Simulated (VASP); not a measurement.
# Pd: self-consistent run

Pd, I4/mmm (no. 139), 1 atom in the cell. LAK; PAW potentials Pd (PBE set).

What the run is for: stress.

## Input

INCAR:
```
METAGGA = LAK
ISMEAR = 1
SIGMA = 0.05
LWAVE = False
LCHARG = False
ISIF = 2
PREC = Accurate
LASPH = True
LREAL = False
ALGO = Normal
EDIFF = 1E-6
NELM = 120
GGA_COMPAT = False
ENCUT = 650
LMIXTAU = True
NBANDS = 23
```

KPOINTS:
```
Automatic mesh
0
Gamma
  23 23 23
  0 0 0
```

POSCAR:
```
Pd
1.0
    0.0000000000      1.9465000000      1.9659650000
    1.9465000000      0.0000000000      1.9659650000
    1.9465000000      1.9465000000      0.0000000000
Pd
1
Direct
    0.0000000000      0.0000000000      0.0000000000
```

Commands:
```
cat potpaw_PBE.64/Pd/POTCAR > POTCAR
mpirun -np 1 vasp_std > vasp.out
```

## Result

- Pressure (GPa): 15.41
- Gap on the mesh (eV): 0.000
- Fermi level (eV): 9.843

VASP 6.6.1 took 1080 s on 1 core (Intel Xeon Platinum 8259CL @ 2.50GHz (Skylake/Cascade Lake)), a shared host.
